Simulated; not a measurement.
## From formation energies to a reaction energy: Zn2CdSeS2

Method: DFT PBE, scalar-relativistic, plane waves, PAW. All cells share a 420 eV cutoff and Γ-centred k meshes spaced about 0.3 Å⁻¹ or finer (0.25 for metals, 2π included). No spin polarisation.

Formation energies are uncorrected and refer to the elements' standard structures at the same level.

These are static total energies at zero pressure. The reference forms of S and Se are held partly by dispersion forces, which this level lacks.

A trial structure of Zn2CdSeS2 (reached from: a cell proposed by chemical analogy; relaxed: space group Cmc2_1 (No. 36), a = 12.145 Å, b = 6.954 Å, c = 6.536 Å) has a formation energy of -0.734 eV/atom. At its composition the lowest mixture among the elements and 21 reference phases computed alike (others may be missing) consists of these:

```csv
phase,source,ΔE_f (eV/atom)
CdSe (F-43m),Materials Project,-0.633
ZnS (F-43m),COD,-0.822
```

Q: Write the balanced decomposition and find its energy per atom, per formula unit and per mole of formula units.

A: Balancing Zn, Cd, Se and S gives Zn2CdSeS2 → CdSe + 2 ZnS. The left side holds 6 atoms, and the products take 2/6 (CdSe) and 4/6 (ZnS) of them. The mixture therefore lies at 2/6 × (-0.633) + 4/6 × (-0.822) = -0.759 eV/atom. The reaction energy is -0.759 − (-0.734) = -0.025 eV/atom. Times 6 atoms that is -0.150 eV per Zn2CdSeS2, and times 96.485 it is -14 kJ per mole of Zn2CdSeS2. Decomposition is downhill, so the trial structure is unstable against this mixture. A margin this small is within the errors of the functional.
